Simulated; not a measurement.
The calculation used DFT PBE, scalar-relativistic, plane waves, PAW. Several structures of KCoF₃ were relaxed, and the powder pattern of one of them was computed from 10° to 70° in 2θ (λ = 1.5406 Å; lines under 1 % are left out).

Cu Kα1 powder pattern (kinematic, no thermal factors).
2θ (°) (relative intensity): 21.35 (32), 22.23 (15), 30.37 (53), 31.01 (100), 37.96 (11), 43.48 (70), 45.36 (30), 48.93 (7), 49.37 (6), 50.65 (6), 54.36 (38), 55.57 (17), 63.18 (19), 64.64 (35), 67.51 (1), 67.86 (2), 68.92 (4)

Problem. Which structure gives it?
1.

```cif
data_structure
_symmetry_space_group_name_H-M 'P4/mmm'
_symmetry_Int_Tables_number 123
_cell_length_a 4.1591
_cell_length_b 4.1591
_cell_length_c 3.9955
_cell_angle_alpha 90.000
_cell_angle_beta 90.000
_cell_angle_gamma 90.000
_cell_volume 69.11
loop_
_atom_site_label
_atom_site_type_symbol
_atom_site_symmetry_multiplicity
_atom_site_Wyckoff_symbol
_atom_site_fract_x
_atom_site_fract_y
_atom_site_fract_z
_atom_site_occupancy
K1 K 1 d 0.50000 0.50000 0.50000 1
Co1 Co 1 a 0.00000 0.00000 0.00000 1
F1 F 1 b 0.00000 0.00000 0.50000 1
F2 F 2 f 0.00000 0.50000 0.00000 1
```

2.

```cif
data_structure
_symmetry_space_group_name_H-M 'Amm2'
_symmetry_Int_Tables_number 38
_cell_length_a 3.1885
_cell_length_b 7.6579
_cell_length_c 7.2173
_cell_angle_alpha 90.000
_cell_angle_beta 90.000
_cell_angle_gamma 90.000
_cell_volume 176.23
loop_
_atom_site_label
_atom_site_type_symbol
_atom_site_symmetry_multiplicity
_atom_site_Wyckoff_symbol
_atom_site_fract_x
_atom_site_fract_y
_atom_site_fract_z
_atom_site_occupancy
K1 K 2 b 0.50000 0.00000 0.51927 1
Co1 Co 2 a 0.00000 0.00000 0.04268 1
F1 F 2 a 0.00000 0.00000 0.78112 1
F2 F 4 e 0.50000 0.66203 0.60651 1
```

3.

```cif
data_structure
_symmetry_space_group_name_H-M 'P3m1'
_symmetry_Int_Tables_number 156
_cell_length_a 3.5975
_cell_length_b 3.5975
_cell_length_c 6.4570
_cell_angle_alpha 90.000
_cell_angle_beta 90.000
_cell_angle_gamma 120.000
_cell_volume 72.37
loop_
_atom_site_label
_atom_site_type_symbol
_atom_site_symmetry_multiplicity
_atom_site_Wyckoff_symbol
_atom_site_fract_x
_atom_site_fract_y
_atom_site_fract_z
_atom_site_occupancy
K1 K 1 a 0.00000 0.00000 0.21314 1
Co1 Co 1 c 0.66667 0.33333 0.73631 1
F1 F 1 b 0.33333 0.66667 0.93409 1
F2 F 1 c 0.66667 0.33333 0.42798 1
F3 F 1 a 0.00000 0.00000 0.68847 1
```

Solution. 1. Its strongest line, at 2θ = 31.01°, has d = λ/(2 sin θ) = 2.881 Å and is the (1 0 1) reflection of the conventional P4/mmm cell with a = 4.159 Å, c = 3.996 Å. The others have their strongest lines at 32.8° (2); 31.9° (3).

The cells needn't be stable.
